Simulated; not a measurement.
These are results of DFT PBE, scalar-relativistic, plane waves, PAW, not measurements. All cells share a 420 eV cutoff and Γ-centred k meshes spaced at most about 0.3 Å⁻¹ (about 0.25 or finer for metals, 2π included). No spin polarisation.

Each guess is relaxed in cell and atoms at zero pressure, on a coarse mesh first where it starts far from rest and then on a converged one. The steps can't lower the symmetry of the start, but it can rise. Energies are static (0 K, no zero-point motion).

Two unrelaxed guesses for ScAs5:

A.

```
CELL_PARAMETERS angstrom
5.74645 0.00000 0.00000
-2.87322 4.97657 0.00000
0.00000 0.00000 4.67037
ATOMIC_POSITIONS crystal
Sc 0.00000 0.00000 0.00000
As 0.00000 0.50000 0.50000
As 0.33333 0.66667 0.00000
As 0.66667 0.33333 0.00000
As 0.50000 0.00000 0.50000
As 0.50000 0.50000 0.50000
```

B.

```
CELL_PARAMETERS angstrom
4.35259 2.51297 2.22972
-4.35259 2.51297 2.22972
0.00000 -5.02594 2.22972
ATOMIC_POSITIONS crystal
Sc 0.50000 0.50000 0.50000
As 0.17486 0.17486 0.17486
As 0.82514 0.82514 0.82514
As 0.50000 0.00000 0.50000
As 0.50000 0.50000 0.00000
As 0.00000 0.50000 0.50000
```

Question: Where do they end, and which end is lower?

Answer: B ends lower, by 82 meV/atom. A: P6/mmm at 22.3 Å³/atom → P6/mmm (CaCu5 type) at 21.2 Å³/atom; B: R-3m at 24.4 Å³/atom → R-3m at 25.1 Å³/atom. Counting As atoms around Sc (those within 1.25 times the shortest such distance or 1.15 times the sum of covalent radii, 1.27 where that leaves under three; a plus sign parts nearer from farther groups), the end of A has Sc 6+12 and the end of B has Sc 8. The end of B holds As–As pairs (shortest 2.52 Å); in the end of A the shortest As–As distance is 2.68 Å, near bonding range too. End of A. Conventional cell: a = 5.357 Å, c = 5.107 Å. Around Sc lie 6 As at 3.09 Å and 12 As at 3.70 Å; As on a site of symmetry mmm has 4 As at 2.68 Å and 4 As at 2.99 Å; As on a site of symmetry -6m2 has 9 As at 2.99–3.09 Å and 3 Sc at 3.09 Å. End of B. Conventional cell: a = 8.014 Å, c = 8.108 Å. Sc is surrounded by 8 As at 2.68–2.80 Å; As on a site of symmetry 3m is surrounded by 1 As at 2.52 Å, 3 As at 2.73 Å and 1 Sc at 2.80 Å; around As on a site of symmetry 2/m lie 2 Sc at 2.68 Å and 2 As at 2.73 Å.

Ends held by symmetry can be saddle points. Neither end is the lowest form computed: that has space group P-6m2 (No. 187) and lies 187 meV/atom below the better end. Even the lowest of the cells shown lies +0.11 eV/atom against the elements. Some candidate types were left out of the draw beforehand, so a known form may be missing.
